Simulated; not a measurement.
**Property card for Si₅Ge₂**

Level of theory: DFT PBE, scalar-relativistic, plane waves, PAW.

Settings: cutoff 420 eV, Γ-centred mesh 6×6×6 on the computed 7-atom cell, Gaussian smearing of 0.02 eV; no spin polarisation.

The structure is relaxed at this level of theory with its symmetry kept, and needn't be the ground state of this composition.

```cif
data_structure
_symmetry_space_group_name_H-M 'R32:H'
_symmetry_Int_Tables_number 155
_cell_length_a 6.5783
_cell_length_b 6.5783
_cell_length_c 13.0803
_cell_angle_alpha 90.000
_cell_angle_beta 90.000
_cell_angle_gamma 120.000
_cell_volume 490.20
loop_
_atom_site_label
_atom_site_type_symbol
_atom_site_symmetry_multiplicity
_atom_site_Wyckoff_symbol
_atom_site_fract_x
_atom_site_fract_y
_atom_site_fract_z
_atom_site_occupancy
Si1 Si 6 c 0.33333 0.66667 0.78100 1
Si2 Si 9 d 0.71964 0.71964 0.00000 1
Ge1 Ge 6 c 0.33333 0.66667 0.36639 1
```

| Quantity | Value |
| --- | --- |
| Space group | R32 (No. 155) |
| Volume per atom | 23.34 Å³ |
| Formation energy from the elements' standard states (uncorrected) | +0.192 eV/atom |
| Kohn–Sham band gap | 0.68 eV, indirect from (0.430, 0.430, 0.430) to F |
| Orbital (Löwdin) character of the top 1 eV of the valence band | Si 3p 69 %, Ge 4p 26 % |
| Orbital (Löwdin) character of the lowest 1 eV of the conduction band | Si 3p 40 %, Si 3s 22 %, Ge 4p 16 %, Ge 4s 12 %, unprojected 10 % |
| Electron masses at the edge by direction of the standard setting (m_e; one valley, along these axes only; no spin-orbit coupling) | x: 0.16; y: 0.40; z: 0.31 |
| Hole masses at the edge by direction of the standard setting (m_e; one valley, along these axes only; no spin-orbit coupling) | x: 0.16; y: 0.16; z: 0.99 |
| Electronic dielectric constant xx, yy, zz (independent particles) | 15.5, 15.5, 14.2 |
| Bader charge by site (e) | Si (2 in the cell) 0.04, Si (3 in the cell) 0.12, Ge (2 in the cell) -0.21 |

The cell was found from a structure generator's guess, not taken from experiment. Kohn–Sham gaps at this level usually fall short of measured ones. Löwdin shares on free-atom orbitals overweight diffuse shells in the empty bands.

Timing: 4 of the runs behind this (inputs of 7 atoms) took 81 s to 7.4 min of wall time each, on one thread of Intel Xeon at 2.5 GHz (Skylake/Cascade Lake). For example: PBE cell relaxation (2 runs), 81 s to 1.9 min each; PBE single point, 6 min. Launch command: `dft run input.yaml --threads 1 --pin off --max-ram 2560MiB --backend cpu --events-out ev --progress --plain --runs-dir out`. This isn't a like-for-like benchmark. The hosts were shared with other jobs. The program was a development build.
